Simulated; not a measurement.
CrB:

```
Cr B
1.0
     0.00000    2.07968    2.07968
     2.07968    0.00000    2.07968
     2.07968    2.07968    0.00000
Cr B
1 1
Direct
  0.50000 0.50000 0.50000
  0.00000 0.00000 0.00000
```

The cell was built by a generator and needn't be a form met in nature.

```yaml
Program: an electronic-structure code
Task: relaxation of cell and atoms
Functional: HSEsol
Potentials_or_basis: built-in PAW
Cutoff: "420 eV (not typed: the program's choice for these potentials)"
k_mesh: 6 × 6 × 6
Occupations: fermi-dirac, width 0.05 eV
Spin: collinear spin, ferromagnetic start
Starting_moments: "[3.0, 0.0] μB"
```

At the start: volume 8.99 Å³/atom.

Task: How do energy, volume and symmetry change on relaxing?

Result: It ends after 5 steps and the volume is 8.75 Å³/atom (-2.7 %); space group Fm-3m (No. 225, to 0.05 Å); moment 1.05 μB per cell.

The path:
```tsv
step	energy change (eV)	largest force (eV/Å)	volume (Å³)
1	0.0000	0.0000	17.99
2	-0.0060	0.0000	17.77
3	-0.0095	0.0000	17.49
4	-0.0095	0.0000	17.51
5	-0.0089	0.0000	17.51
```

Final structure:
```
Cr B
1.0
     0.00000    2.06096    2.06096
     2.06096    0.00000    2.06096
     2.06096    2.06096    0.00000
Cr B
1 1
Direct
  0.50000 0.50000 0.50000
  0.00000 0.00000 0.00000
```

Caveat: the k mesh is coarse (spacing up to 0.44 Å⁻¹), so the values aren't converged, least of all with exact exchange; the magnetic or orbital state may not be the lowest; the plane-wave basis is chosen anew once the cell has moved, so the energies of steps on either side of that aren't comparable; a cell with one magnetic atom can't hold antiferromagnetic order, which such compounds often take; the PAW data sets come from PBE, with cores solved anew for the run's functional, which leaves a small shift of forces and pressure.

Timing: the HSEsol cell relaxation behind this (2 atoms in its input) needed 1.8 min on one NVIDIA H100 GPU, with 2 threads of AMD EPYC 7R13 (Zen 3). The host was shared with other jobs. The program was a development build.
